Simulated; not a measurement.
Infrared modes and screening in SiO2 (tetragonal HfO2 sites, P4_2/nmc)

Perturbation theory with PBEsol in a plane-wave code on the PBEsol cell, ground state and force constants on an 8×8×2 mesh. Values at 0 K without nuclear motion; spin polarisation is off, and the phase may be a hypothetical one.

The symmetry is P4_2/nmc (No. 137, tetragonal); a = 2.821 Å, c = 8.646 Å in the conventional setting, 11.46 Å³ an atom. Si is surrounded by 4 O at 1.65 Å; O is surrounded by 2 Si at 1.65 Å.

Space group P4_2/nmc:1 (No. 137). a = 2.821 Å, b = 2.821 Å, c = 8.646 Å, α = 90.00°, β = 90.00°, γ = 90.00°
```tsv
atom	site	symmetry	x	y	z
Si	2a	-4m2	0.0000	0.0000	0.0000
O	4d	2mm.	0.0000	0.5000	0.4012
```

Optical modes without the longitudinal term:
```json
{"ω (cm⁻¹)": "46", "degeneracy": "1", "IR intensity, summed over the level ((D/Å)²/amu)": "0.00"}
{"ω (cm⁻¹)": "49", "degeneracy": "2", "IR intensity, summed over the level ((D/Å)²/amu)": "0.00"}
{"ω (cm⁻¹)": "377", "degeneracy": "2", "IR intensity, summed over the level ((D/Å)²/amu)": "18.50"}
{"ω (cm⁻¹)": "379", "degeneracy": "2", "IR intensity, summed over the level ((D/Å)²/amu)": "0.00"}
{"ω (cm⁻¹)": "598", "degeneracy": "1", "IR intensity, summed over the level ((D/Å)²/amu)": "0.00"}
{"ω (cm⁻¹)": "602", "degeneracy": "1", "IR intensity, summed over the level ((D/Å)²/amu)": "0.00"}
{"ω (cm⁻¹)": "824", "degeneracy": "1", "IR intensity, summed over the level ((D/Å)²/amu)": "11.52"}
{"ω (cm⁻¹)": "903", "degeneracy": "2", "IR intensity, summed over the level ((D/Å)²/amu)": "70.12"}
{"ω (cm⁻¹)": "905", "degeneracy": "2", "IR intensity, summed over the level ((D/Å)²/amu)": "0.00"}
{"ω (cm⁻¹)": "913", "degeneracy": "1", "IR intensity, summed over the level ((D/Å)²/amu)": "0.00"}
```

All optical modes at Γ are real, from 46 to 913 cm⁻¹ without the longitudinal term; this says nothing of other wave vectors. With the long-range field the highest mode reaches 1109 cm⁻¹. Of the real levels 3 are infrared active, the strongest at 903 cm⁻¹.

ε∞: 2.88 along x and y, 2.34 along z. With the ions relaxed, ε⁰ is 6.2 along x and y, 2.9 along z. Born charges, averaged over directions: Si +3.12, O -1.56 e. The program notes that the ground state's band table doesn't vouch for all the bands that the response reads.

For comparison, on the r2SCAN cell the mean ε∞ is 2.63 with r2SCAN (ground state on 8×8×4; least gap 5.93 eV).

Timing: 7 timed runs behind this needed 2.7 to 71 s of wall time each (median 19 s), on 2 threads of AMD EPYC 7R13 (Zen 3), plus one NVIDIA H100 GPU for 2 of the runs. Of these: PBE band structure (6 atoms), 2.7 s on 2 threads; r2SCAN single point (6 atoms), 4.8 s on 2 threads; PBEsol relaxation (6 atoms), 19 s on 2 threads; r2SCAN relaxation (6 atoms), 25 s on 2 threads; PBEsol phonon run, 40 s on one NVIDIA H100 GPU, with 2 threads; PBE relaxation (6 atoms), 71 s on 2 threads. Launch command of the longest: `dft run input.yaml --threads 2 --pin off --max-ram 20275MiB --backend cpu --events-out ev --progress --plain --runs-dir out`. This isn't a like-for-like benchmark. The hosts were shared with other jobs. The program was a development build.
